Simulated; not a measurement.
Level of theory: DFT PBE, scalar-relativistic, plane waves, PAW. All cells share a 420 eV cutoff and Γ-centred k meshes spaced about 0.3 Å⁻¹ or finer (0.25 for metals, 2π included). No spin polarisation.

Relaxed structures of Rb3Zn2, with energies over the first row. Coordination counts all near atoms (those within 1.25 times the shortest distance at each site; a plus sign parts nearer from farther groups; a slash parts the counts of unlike sites).

```
#      form                 sites  V (Å³/atom)           coordination  ΔE (meV/atom)
1    I4/mmm      Rb 4d, 2a; Zn 4e         52.2       Rb 4+4/2+8, Zn 1              0
2      R-3m          Rb 9d; Zn 6c         52.0           Rb 2+8, Zn 1             13
3     P-3m1      Rb 2d, 1a; Zn 2d         52.4       Rb 11/6+6, Zn 11             18
4  P6_3/mmc  Rb 4f, 2c; Zn 2a, 2b         46.7  Rb 3+8/14, Zn 2+3/2+6             21
5    P6/mmm      Rb 3g; Zn 1a, 1b         56.7           Rb 6+6, Zn 2             40
```

A further structure, relaxed alike:

```
Rb Zn
1.0
     4.51675    2.60775    7.78979
    -4.51675    2.60775    7.78979
     0.00000   -5.21549    7.78979
Rb Zn
6 4
Cartesian
  -1.0669 -2.6077 9.7372
  -1.7249 2.2278 9.7372
  2.7918 0.3799 9.7372
  1.7249 -2.2278 13.6321
  -2.7918 -0.3799 13.6321
  1.0669 2.6077 13.6321
  0.0000 0.0000 18.8202
  0.0000 0.0000 7.1355
  0.0000 0.0000 4.5491
  0.0000 0.0000 16.2338
```

**Question.** Where does it fall in the ranking, and at what energy?

**Answer.** It is the lowest, 27 meV/atom below row 1, with space group R-3c (No. 167) and 55.1 Å³/atom. Counting all near atoms, this cell has Rb 4, Zn 1 and row 1 has Rb 4+4/2+8, Zn 1. Rb has 4 Zn at 3.68–3.84 Å and 8 Rb at 4.81–4.88 Å; Zn is surrounded by 1 Zn at 2.59 Å and 6 Rb at 3.68–3.84 Å.

Even the lowest cell shown lies +0.15 eV/atom against the elements' standard structures at this level. For metals, differences of a few meV/atom aren't resolved. With atoms moved at random, row 2 and the further cell came back. Row 1, row 3, row 4 and row 5 had no clear such test and can be saddle points. Some structure types and database cells were kept out of the candidates from the start, so a known form may be missing.

Wall time of the runs, where recorded: PBE cell relaxation (6 runs, 5 to 10 atoms), 64 s to 9 min each on one thread; PBE phonon run, 24 min on 3 threads. They ran on Arm Neoverse V1. Launch command of the longest: `dft run input.yaml --threads 3 --pin off --max-ram 7680MiB --backend cpu --events-out ev --progress --plain --runs-dir out`. Each time covers all that its run computed. The hosts were shared with other jobs. The program was a development build.
